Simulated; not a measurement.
The calculation used DFT PBE, scalar-relativistic, plane waves, PAW. All cells share a 420 eV cutoff and Γ-centred k meshes spaced at most about 0.3 Å⁻¹ (about 0.25 or finer for metals, 2π included). No spin polarisation.

Temperature and zero-point effects are left out.

**Question.** Which of these relaxed structures of TiB2 is the lowest in energy?
1. Space group P4/nmm (No. 129), tetragonal, a = 3.105 Å, c = 5.403 Å. Around Ti lie 9 B at 2.32–2.53 Å, 4 Ti at 2.81 Å and 1 B at 2.88 Å; around B on a site of symmetry -4m2 lie 4 B at 1.88 Å, 4 B at 2.20 Å and 4 Ti at 2.39 Å; around B on a site of symmetry 4mm lie 4 B at 1.88 Å, 4 Ti at 2.32 Å and 1 Ti at 2.53 Å.
2. Space group I4_1/amd (No. 141), tetragonal, a = 3.111 Å, c = 10.542 Å. Ti is surrounded by 12 B at 2.35–2.37 Å; B is surrounded by 3 B at 1.75–1.79 Å and 6 Ti at 2.35–2.37 Å.

**Answer.** 2. The other, cell 1, lies 0.66 eV/atom higher. Forms: cell 2 ThSi2 type, I4_1/amd; cell 1 Cu2Sb type, P4/nmm. Counting B atoms around Ti (those within 1.25 times the shortest such distance or 1.15 times the sum of covalent radii; a plus sign parts nearer from farther groups): cell 2 has Ti 12; cell 1 has Ti 9+1. Cell 2 holds B–B bonds in all directions (shortest 1.75 Å); cell 1 holds B–B nets (shortest 1.88 Å). Both come from invented guesses. The lowest form computed isn't among them: it has the AlB2 type, space group P6/mmm (No. 191), 8.6 Å³/atom, is reached from a cell as deposited in COD and lies 21 meV/atom below the best shown.

Cells relaxed within their symmetry can be saddle points. Some structure types and database cells were kept out of the candidates from the start, so a known form may be missing.
